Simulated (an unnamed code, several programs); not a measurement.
Al₂GaSb₃, ordered on the zincblende lattice (P3m1) with 6 atoms a cell, relaxed with PBE in the unnamed code (plane waves, PAW): it is trigonal, P3m1 (No. 156); a = 4.401 Å, c = 10.755 Å in the conventional setting, 30.07 Å³ an atom. Al is surrounded by 4 Sb at 2.69 Å; Al is surrounded by 4 Sb at 2.69–2.70 Å; Ga is surrounded by 4 Sb at 2.69 Å; Sb is surrounded by 4 Al at 2.69–2.70 Å; Sb is surrounded by 1 Ga at 2.69 Å and 3 Al at 2.69 Å; Sb is surrounded by 1 Al at 2.69 Å and 3 Ga at 2.69 Å. The cell was then scaled with its shape and fractional coordinates held, which makes it stiffer than a relaxed compression. Note: simulated data, non-magnetic, for a generated structure that need not be the stable one.

```csv
V (Å³/atom),E (meV/atom)
28.267,18.56
29.169,4.45
30.071,0.00
31.876,14.29
```

Q: Pass a cubic E = c₀ + c₁u + c₂u² + c₃u³, with u = V − 29.846 Å³, through these points.

A: c₀ = 0.29, c₁ = -2.435, c₂ = 5.267, c₃ = -0.3296 (meV and Å³).

Q: Where is the minimum, and what bulk modulus follows?

A: dE/du = 0 at u = +0.236, so V₀ = 30.08 Å³. B = V₀ d²E/dV² = 30.08 × (2c₂ + 6c₃u) = 30.08 × 10.067 = 303 meV/Å³, and 1 meV/Å³ is 0.16022 GPa: 49 GPa. A third-order Birch-Murnaghan fit to all five points gives 30.09 Å³ and 48 GPa.

Q: Predict the energy and the pressure at the withheld volume, 30.974 Å³.

A: With u = +1.128: E ≈ 3.77 meV and P = −dE/dV ≈ -1.31 GPa. The run gives 3.69 meV and, from its stress, -1.30 GPa.

Run times: 5 of the runs behind this (PBE single point; inputs of 6 atoms) needed 2.3 to 3 s of wall time each (median 2.4 s), on 2 threads of Intel Xeon 6975P-C (Granite Rapids). Launch command: `dft run input.yaml --threads 2 --pin off --max-ram 3686MiB --backend cpu --events-out ev --progress --plain --runs-dir out`. The hosts were shared, so the times are rough. The unnamed code was a development build.
